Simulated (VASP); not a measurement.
# MnS: G0W0, by functional

MnS, Fm-3m (no. 225), 4 atoms in the cell.

| Functional | Quasiparticle gap on the mesh (eV) | Gap of the starting point on the mesh (eV) | Quasiparticle gap at the zone centre (eV) | Starting gap at the zone centre (eV) | Correction of the gap between the band edges on the mesh (eV) | Time (s) |
|---|---|---|---|---|---|---|
| PBE | 2.52 | 1.16 | 3.69 | 2.49 | 1.36 | 247 |
| HSE06 | 4.13 | 3.33 | 5.60 | 4.82 | 0.80 | 2241 |

Limits: the gaps are those between levels on the mesh, so a band edge that lies off it isn't seen; an odd mesh misses the points of the zone boundary, where band edges often lie.

## Input of the first row

INCAR.step1:
```
SYSTEM = MnS
PREC = Accurate ; ENCUT = 350
ISMEAR = 0 ; SIGMA = 0.05
LASPH = .TRUE. ; LREAL = .FALSE.
ISPIN = 2 ; MAGMOM = 4 -4 0 0
LORBIT = 11 ; LMAXMIX = 4
GGA = PE ; ALGO = All
EDIFF = 1E-8 ; NELM = 150
LWAVE = .TRUE. ; LCHARG = .FALSE.
ISEARCH = 1 ; KPAR = 4
```

INCAR.step2, as INCAR.step1 but for:
```
- ALGO = All
- NELM = 150
- ISEARCH = 1
+ ALGO = Exact
+ NELM = 1
+ ISTART = 1
+ NBANDS = 200
+ LOPTICS = .TRUE.
```

INCAR.step3, as INCAR.step2 but for:
```
- ALGO = Exact
- NELM = 1
- EDIFF = 1E-8
- LWAVE = .TRUE.
- LOPTICS = .TRUE.
+ ALGO = EVGW0
+ NBANDSGW = 23
+ ENCUTGW = 130
+ NOMEGA = 96
+ PRECFOCK = Fast
+ LWAVE = .FALSE.
+ NELMGW = 1
+ OMEGAMAX = 20
```

KPOINTS:
```
k-points
0
Gamma
  3 3 3
```

POSCAR:
```
MnS
1.0
    5.2090000000      2.6045000000      2.6045000000
    2.6045000000      5.2090000000      2.6045000000
    2.6045000000      2.6045000000      5.2090000000
Mn S
2 2
Direct
    0.0000000000      0.0000000000      0.0000000000
    0.5000000000      0.5000000000      0.5000000000
    0.2500000000      0.2500000000      0.2500000000
    0.7500000000      0.7500000000      0.7500000000
```

Commands (each step's output is kept before the next begins):
```
cat potpaw_PBE.64/Mn_GW/POTCAR potpaw_PBE.64/S_GW/POTCAR > POTCAR
cp INCAR.step1 INCAR
mpirun -np 4 vasp_std > vasp.out
cp INCAR.step2 INCAR
mpirun -np 4 vasp_std > vasp.out
cp INCAR.step3 INCAR
mpirun -np 4 vasp_std > vasp.out
```

VASP 6.6.1 took 247 s on 4 cores (Intel Xeon Platinum 8488C (Sapphire Rapids)), a shared host.
